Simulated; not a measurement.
input.yaml

```yaml
crystal:
  lattice:
    - [5.7650576305, 0.0, 0.0]
    - [0.0, 5.7650576305, 0.0]
    - [0.0, 0.0, 5.7650576305]
  atoms:
    - { symbol: Zr, position: [0.0, 0.0, 0.0] }
    - { symbol: Zr, position: [0.5, 0.5, 0.5] }
    - { symbol: Zr, position: [0.25, 0.0, 0.5] }
    - { symbol: Zr, position: [0.75, 0.0, 0.5] }
    - { symbol: Zr, position: [0.5, 0.25, 0.0] }
    - { symbol: Zr, position: [0.5, 0.75, 0.0] }
    - { symbol: Zr, position: [1.0, 0.5, 0.25] }
    - { symbol: Zr, position: [0.0, 0.5, 0.75] }
hamiltonian:
  xc: blyp
  pseudopotentials:
    kind: paw
    paw:
      Zr: "pseudopotentials/Zr.paw"
basis:
  ecutwfc: 420
  fft_grid_basis: typed
kpoints:
  mp_grid: { grid: [6, 6, 6], shift: [0, 0, 0] }
magnetization:
  spin_polarized: false
scf:
  occupations: { method: fermi_dirac, width: 0.1 }
```

Terminal output

```
Engine: dft, x86_64-unknown-linux-gnu
Pseudopotentials: kind: paw
Pseudopotential: Zr, paw, valence charge 12, recommended cutoff 420 eV (normal) 
Functional definition: BLYP
  parameter beta = 0.0042
  parameter a = 0.04918
  parameter b = 0.132
  parameter c = 0.2533
  parameter d = 0.349
  exchange = b88_x(beta = beta)
  correlation = lyp_c(a = a, b = b, c = c, d = d)
Crystal: 8 atoms, lattice volume = 191.607 Å³
Basis set: ecut = 420 eV, 3743 PW (Γ), exchange–correlation on 80×80×80 points (8 copies of the dense FFT grid, shifted against one another)
Bands: 58, of which v1, the nominal top of the filled ones, is band 48 counted from 1 (47 counted from 0)
Symmetry: 48 space group operations
Space group: Pm-3n (ITA 223), of the structure as read, at distance tolerance 5.8e-5 Å
k-points: 20 of 216
Non-local potential: Zr, projectors of the file, l = 0: 3, l = 1: 2, l = 2: 2, l = 3: 2
PAW form: soft (Blöchl's): semilocal exchange-correlation on the pseudo side does not see the compensation charge
PAW frozen core: Zr, regenerated for the run's functional, and the local potential with it (the file was generated under x = pbe(κ = 0.804, μ = 0.2195149727645171), c = pbe(β = 0.06672455060314922))
PAW one-centre angular grid: Zr, 590 points (default); XC on 64 Gauss nodes
Initial density: superposition of atomic densities (neutral atoms: chi_scale 0, normalization atom), corrected by the library's trained network
Initial wavefunctions: pseudopotential atomic-orbital guess
Functional: x = b88, c = lyp
SCF iter   1: F=—  HF=-33571.280152 eV  |F-HF|=—  |Δ(HF+E_count)|=         —  Δρ=9.72e-3  dr2=2.95e-1  ethr=1.77e-3  ⟨swp⟩=5.3  Hψ=4451  notcnv=0
SCF iter   2: F=—  HF=-33571.228329 eV  |F-HF|=—  |Δ(HF+E_count)|=   5.18e-2  Δρ=5.32e-3  dr2=7.98e-2  ethr=3.07e-4  ⟨swp⟩=2.4  Hψ=1606  notcnv=0
SCF iter   3: F=—  HF=-33571.215359 eV  |F-HF|=—  |Δ(HF+E_count)|=   1.30e-2  Δρ=2.18e-3  dr2=1.98e-2  ethr=8.31e-5  ⟨swp⟩=3.0  Hψ=2341  notcnv=0
SCF iter   4: F=—  HF=-33571.214028 eV  |F-HF|=—  |Δ(HF+E_count)|=   1.33e-3  Δρ=6.79e-4  dr2=6.73e-4  ethr=2.06e-5  ⟨swp⟩=2.0  Hψ=1463  notcnv=0
SCF iter   5: F=—  HF=-33571.214356 eV  |F-HF|=—  |Δ(HF+E_count)|=   3.28e-4  Δρ=9.88e-5  dr2=1.36e-5  ethr=7.01e-7  ⟨swp⟩=2.0  Hψ=1504  notcnv=0
SCF iter   6: F=—  HF=-33571.214417 eV  |F-HF|=—  |Δ(HF+E_count)|=   6.10e-5  Δρ=2.95e-5  dr2=2.33e-6  ethr=1.42e-8  ⟨swp⟩=2.0  Hψ=2095  notcnv=0
SCF iter   7: F=-33571.214418 eV  HF=-33571.214418 eV  |F-HF|=4.53e-8  |Δ(HF+E_count)|=   8.69e-7  Δρ=5.71e-6  dr2=4.76e-8  ethr=1.04e-10  ⟨swp⟩=1.6  Hψ=2794  notcnv=0
SCF 1 converged in 7 iterations: F = -33571.214418 eV  dr2 = 4.76e-8
SCF converged after 7 iterations
Free energy (F): -33571.214418 eV
Harris-Foulkes:  -33571.214418 eV  (|F-HF|=4.53e-8)
Internal energy: -33570.690673 eV  (E = F + TS)
E sigma→0 (E₀):  -33570.952545 eV
Entropy (-TS):   -0.523745 eV (-65.468 meV/atom)
Fermi energy:    13.693659 eV
--- Per-component energies (eV) ---
  E_band       = -772.013490
  E_kinetic    = 2665.499827
  E_local      = -5188.162871  (includes V_loc(G=0)·N_el)
  E_nonlocal   = 651.075513
  E_hartree    = 1619.757331
  E_xc         = -1268.430338
  E_vxc        = -1494.783292  (∫ρ·V_xc dr)
  E_paw        = -23759.191479  (= ΣΔE_a)
  E_vpaw       = -645.161417  (= ΣTr[D̂ρ^β])
  E_aug_tail   = 0.000216  (compensation charges beyond the density's cutoff)
  E_ewald      = -8291.886053
  E_core_change = 0.647181  (= ΣΔE_core)
  E_smearing   = -0.523745  (= −TS)
  E_closure    = 0.000000  (closes the sum)
  Σ components = -33571.214418   (vs F -33571.214418, Δ=0.00e0)
```

Command:

```sh
dft run input.yaml --threads 4 --pin off --max-ram 8192MiB --backend cpu --events-out ev --progress --plain --runs-dir out
```

On 4 threads of Intel(R) Xeon(R) Platinum 8259CL CPU @ 2.50GHz (Skylake/Cascade Lake) (shared host) this took about 3.4 s of wall time and 12 s of CPU time, with 0.73 GiB at the peak.
